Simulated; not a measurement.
Computed with DFT PBE, scalar-relativistic, plane waves, PAW. Cutoff 420 eV, Γ-centred meshes of about 0.25 Å⁻¹ or finer for metals and 0.3 Å⁻¹ for insulators (2π included), Gaussian smearing. No spin polarisation.

A search over trial structures of LaZr2O2 gave this relaxed cell.

```cif
data_structure
_symmetry_space_group_name_H-M 'R-3m:H'
_symmetry_Int_Tables_number 166
_cell_length_a 3.3740
_cell_length_b 3.3740
_cell_length_c 25.0091
_cell_angle_alpha 90.000
_cell_angle_beta 90.000
_cell_angle_gamma 120.000
_cell_volume 246.55
loop_
_atom_site_label
_atom_site_type_symbol
_atom_site_symmetry_multiplicity
_atom_site_Wyckoff_symbol
_atom_site_fract_x
_atom_site_fract_y
_atom_site_fract_z
_atom_site_occupancy
La1 La 3 a 0.00000 0.00000 0.00000 1
Zr1 Zr 6 c 0.00000 0.00000 0.78263 1
O1 O 6 c 0.66667 0.33333 0.73433 1
```

Problem. Is it a true minimum?

Solution. As far as tested, yes. The phonons at Γ show no imaginary mode. (Phonon run: 12×12×12 k mesh, Gaussian smearing of 0.10 eV.) After random moves of the atoms it relaxes back. Other q points weren't tested. The optical modes at Γ run from 101 to 372 cm⁻¹. La has 6 O at 2.58 Å, 6 La at 3.37 Å and 6 Zr at 3.49 Å; Zr is surrounded by 3 O at 2.29 Å, 9 Zr at 3.20–3.37 Å and 3 La at 3.49 Å; around O lie 3 Zr at 2.29 Å and 3 La at 2.58 Å.

An odd number of electrons in the primitive cell allows no gap without spin; a larger cell or a magnetic state could open one. Phonons of metals hang on the k mesh and the smearing.

Wall-clock times, where recorded: PBE cell relaxation (5 atoms), 98 s on one thread; PBE phonon run, 6.7 min on 3 threads. They ran on Intel Xeon 6975P-C (Granite Rapids). Launch command of the longer: `dft run input.yaml --threads 3 --pin off --max-ram 7680MiB --backend cpu --events-out ev --progress --plain --runs-dir out`. Each time covers all that its run computed. The hosts were shared, and the program was a development build.
